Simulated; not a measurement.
Level of theory: DFT PBE, scalar-relativistic, plane waves, PAW. Settings: cutoff 420 eV, Γ-centred meshes spaced at most about 0.3 Å⁻¹, and about 0.25 Å⁻¹ or finer for metals (2π included), Gaussian smearing. No spin polarisation.

Each guess is relaxed in cell and atoms at zero pressure, on a coarse mesh first where it starts far from rest and then on a converged one. The steps can't lower the symmetry of the start, but it can rise. Energies are static (0 K, no zero-point motion).

Two unrelaxed guesses for Si2GeC3:

Guess 1.

```cif
data_structure
_symmetry_space_group_name_H-M 'P6/mmm'
_symmetry_Int_Tables_number 191
_cell_length_a 4.4924
_cell_length_b 4.4924
_cell_length_c 9.0219
_cell_angle_alpha 90.000
_cell_angle_beta 90.000
_cell_angle_gamma 120.000
_cell_volume 157.68
loop_
_atom_site_label
_atom_site_type_symbol
_atom_site_symmetry_multiplicity
_atom_site_Wyckoff_symbol
_atom_site_fract_x
_atom_site_fract_y
_atom_site_fract_z
_atom_site_occupancy
Si1 Si 2 d 0.33333 0.66667 0.50000 1
Ge1 Ge 1 b 0.00000 0.00000 0.50000 1
C1 C 2 c 0.33333 0.66667 0.00000 1
C2 C 1 a 0.00000 0.00000 0.00000 1
```

Guess 2.

```cif
data_structure
_symmetry_space_group_name_H-M 'P4/mmm'
_symmetry_Int_Tables_number 123
_cell_length_a 3.0254
_cell_length_b 3.0254
_cell_length_c 9.0450
_cell_angle_alpha 90.000
_cell_angle_beta 90.000
_cell_angle_gamma 90.000
_cell_volume 82.79
loop_
_atom_site_label
_atom_site_type_symbol
_atom_site_symmetry_multiplicity
_atom_site_Wyckoff_symbol
_atom_site_fract_x
_atom_site_fract_y
_atom_site_fract_z
_atom_site_occupancy
Si1 Si 2 g 0.00000 0.00000 0.33426 1
Ge1 Ge 1 a 0.00000 0.00000 0.00000 1
C1 C 2 h 0.50000 0.50000 0.18374 1
C2 C 1 d 0.50000 0.50000 0.50000 1
```

**Question.** Which guess leads to the lower structure, and by how much?

**Answer.** Guess 2 ends lower, by 1.10 eV/atom. Guess 1: P6/mmm at 26.3 Å³/atom → P6/mmm at 11.0 Å³/atom; Guess 2: P4/mmm at 13.8 Å³/atom → P4/mmm at 11.6 Å³/atom. The shortest distance is 1.98 Å (Ge–C and Si–C) in the end of guess 1 and 1.38 Å (C–C) in the end of guess 2. The end of guess 1 holds Si–Si nets (shortest 2.54 Å); the end of guess 2 holds C–C units of three or more atoms (shortest 1.38 Å). End of guess 1. Conventional cell: a = 4.393 Å, c = 3.955 Å. Around Si lie 2 C at 1.98 Å, 3 Si at 2.54 Å and 3 Ge at 2.54 Å; around Ge lie 2 C at 1.98 Å and 6 Si at 2.54 Å; C on a site of symmetry -6m2 has 2 Si at 1.98 Å; 1 more site not described. End of guess 2. Conventional cell: a = 2.808 Å, c = 8.804 Å. Si is surrounded by 4 C at 2.06 Å and 1 Ge at 2.46 Å; Ge is surrounded by 2 Si at 2.46 Å and 4 Ge at 2.81 Å; around C on a site of symmetry 4mm lie 1 C at 1.38 Å and 4 Si at 2.06 Å; 1 more site not described.

Ends held by symmetry can be saddle points. Neither end is the lowest form computed: that has Si and Ge ordered on wurtzite sites, space group Cmc2_1 (No. 36) and lies 0.80 eV/atom below the better end. Even the lowest of the cells shown lies +0.81 eV/atom against the elements. Some types were kept out of the candidates beforehand, so the set may lack a known form.
